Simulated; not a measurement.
This log comes from an electronic-structure code, run on HgSe in the rocksalt structure. The geometry is the r2SCAN minimum.

The cell given to it:
```xyz
2
Lattice="0.0000 2.8693 2.8693 2.8693 0.0000 2.8693 2.8693 2.8693 0.0000" Properties=species:S:1:pos:R:3 pbc="T T T"
Hg    0.0000    0.0000    0.0000
Se    2.8693    2.8693    2.8693
```

Abridged output:
```
scf.n_extra_bands = 4 over 18 filled bands (N_el = 36.0): the run solves 22 bands
Pseudopotential: Hg, paw, valence charge 20, recommended cutoff 420 eV (normal)
Pseudopotential: Se, paw, valence charge 16, recommended cutoff 420 eV (normal)
Functional definition: PBE
Crystal: 2 atoms, lattice volume = 47.246 Å³
Basis set: ecut = 420 eV, 941 PW (Γ)
Bands: 22, of which v1, the nominal top of the filled ones, is band 18 counted from 1 (17 counted from 0)
Symmetry: 48 space group operations
Space group: Fm-3m (ITA 225)
k-points: 29 of 512
preconditioner: auto → LDOS  [metal: Δε(μ)=0.071 eV  σ=0.020 eV  ℏωp=22.9 eV  β→1.0]
Free energy (F): -19282.643733 eV
Internal energy: -19282.640516 eV  (E = F + TS)
E sigma→0 (E₀):  -19282.642125 eV
Entropy (-TS):   -0.003217 eV (-1.608 meV/atom)
Fermi energy:    11.477778 eV
--- Forces (eV/Å), atoms counted from 1 ---
  atom   1  Hg      0.00000      0.00000      0.00000
  atom   2  Se      0.00000      0.00000      0.00000
--- Stress (GPa, compression-positive) ---
        1.821159       0.000000       0.000000
        0.000000       1.821159       0.000000
        0.000000       0.000000       1.821159
  P = ⅓ Tr σ = 1.8212 GPa (18.212 kbar)
--- Band table (eV; the first three rows and the last of 29) ---
  k-point 0: bands = […, 4.9724, 4.9724, 4.9724, 10.0958, 10.3398, 10.3398, 10.3398, 20.6195, 20.6195, 20.6195]
  k-point 1: bands = […, 4.9408, 5.0078, 5.0078, 8.5227, 10.5088, 10.5088, 11.9567, 18.7788, 19.6938, 19.6938]
  k-point 2: bands = […, 4.7902, 5.1003, 5.1003, 7.1566, 10.9278, 10.9278, 13.4128, 17.0392, 18.1438, 18.1438]
  k-point 28: bands = […, 4.9284, 5.3314, 5.6613, 7.4847, 8.0717, 8.0717, 13.4845, 17.0989, 18.7504, 18.7504]
```

**Question.** Write the input file that gave this output, leaving the band path aside.

**Answer.**
```yaml
crystal:
  # lattice and atoms as above
kpoints:
  mp_grid: { grid: [8, 8, 8] }
hamiltonian:
  xc: pbe
scf:
  occupations: { method: fermi_dirac, width: 0.02 }
  n_extra_bands: 4
output:
  forces: true
  stress: true
  eigenvalues: true
```
A single point prints forces and stress when the output block asks for them. Keys that only write grids to files are left aside. Keys that aren't typed take their defaults; thresholds and the kind of smearing can't be read off these lines.

PBE gives no gap: the lowest nominally empty band dips 2.35 eV below the top of the last filled one (its bottom at X, the top at L), so the cell is a metal or semimetal at this level.

Run as `dft run input.yaml --threads 2 --pin off --max-ram 2211MiB --backend cpu --events-out ev --progress --plain --runs-dir out`. Wall time 3.3 s on 2 threads of Arm Neoverse N1, on a shared host; peak host memory 0.38 GiB.

No spin polarisation and no zero-point or thermal motion; the cell was built from a prototype and may be hypothetical.

Spin-orbit coupling is left out, which matters wherever the heavy atoms make up the band edges.

Where bands overlap, v1 and c1 are numbered by the electron count and aren't everywhere filled or empty.
